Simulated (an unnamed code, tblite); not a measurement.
## A script for NiS2 (GFN1-xTB)

These are simulated results from tblite 0.8.0, not measurements. The cell was built from a prototype and was relaxed with r2SCAN in plane waves (unnamed code). It may be hypothetical. It is a single sheet, repeated along a and b, with vacuum along c. All runs are without spin polarisation, and a magnetic state may lie lower.

The sheet's in-plane cell has a = 3.505 Å, b = 3.505 Å (γ = 120.0°), and its outermost atoms lie 2.11 Å apart along the normal. Ni has 6 S at 2.28 Å; S has 1 S at 2.11 Å and 3 Ni at 2.28 Å.

tblite solves periodic systems at the zone centre alone, so the script builds a cluster of 3×3×1 conventional cells (27 atoms), which folds in a coarse mesh of k points.

run.py reads:

```python
import json
from ase import Atoms
from ase.build import make_supercell
from ase.units import Bohr, GPa, Hartree
from tblite.interface import Calculator

atoms = Atoms(['Ni', 'S', 'S'],
              cell=[[3.50515705, 0.0, 0.0], [-1.75257853, 3.03555505, 0.0], [0.0, 0.0, 29.71673192]],
              scaled_positions=[[0.333333333, 0.666666667, 0.302859683], [0.666666667, 0.333333333, 0.338433483], [0.666666667, 0.333333333, 0.267285883]],
              pbc=True)
cluster = make_supercell(atoms, [[3, 0, 0], [0, 3, 0], [0, 0, 1]])
calc = Calculator('GFN1-xTB', cluster.numbers, cluster.positions / Bohr, lattice=cluster.cell[:] / Bohr, periodic=cluster.pbc)
calc.set('temperature', 0.02 / Hartree)
calc.set('max-iter', 150)
res = calc.singlepoint()
levels = res.get('orbital-energies') * Hartree
nv = round(res.get('orbital-occupations').sum() / 2)
cells = len(cluster) // len(atoms)
out = {'energy_per_cell': res.get('energy') * Hartree / cells, 'homo': levels[nv - 1], 'lumo': levels[nv],
       'stress': (-res.get('virial') * Hartree / cluster.get_volume() / GPa).tolist(), 'charges': res.get('charges')[:len(atoms)].tolist(), 'electrons': 2 * nv / cells}
json.dump(out, open('results.json', 'w'))
for key, value in out.items():
    print(key, value)
```

Command: `python run.py`.

The log:

```
------------------------------------------------------------
  cycle        total energy    energy error   density error
------------------------------------------------------------
      1     -104.3404844031  -1.0429508E+02   6.6012824E-01
      2     -104.3483357096  -7.8513065E-03   3.7223285E-01
      3     -104.2577063091   9.0629401E-02   1.5945384E-01
      4     -104.3633219460  -1.0561564E-01   3.0395912E-03
      5     -104.3633408228  -1.8876797E-05   1.4212190E-03
      6     -104.3633434313  -2.6085341E-06   1.0665899E-04
      7     -104.3633436437  -2.1237301E-07   1.9948049E-05
------------------------------------------------------------

energy_per_cell -315.54124785365434
homo -9.615946301491869
lumo -9.615946268697677
stress [[1.1946112241352131, -8.379400706576232e-07, 5.182450585467863e-15], [-8.379400706458582e-07, 1.194610266731789, 4.230065618382762e-15], [5.168713432671825e-15, 4.2259617720528656e-15, -0.20182447846068272]]
charges [-0.04199954792297733, 0.02102573925704179, 0.021025739256887846]
electrons 22.0
```

The cycle table is in hartree for the whole cluster, and the lines after it are in eV (the energy for one cell). The printed stress is in GPa and positive in compression, and the pressure is its mean diagonal, here averaged over the vacuum too.

GFN1-xTB gives no gap at the points read. On the same cell, plane-wave PBE (unnamed code, 12×12×1 k points and the special points) gives no gap (an overlap of 0.14 eV at the points read) and r2SCAN no gap (an overlap of 0.10 eV at the points read); on shared hosts these took about 12 and 35 core-seconds on the 3-atom cell.

xTB was fitted mostly to molecules, and a small cluster samples few k points, so gaps, pressures and kinks along a curve can be far from a solid's.
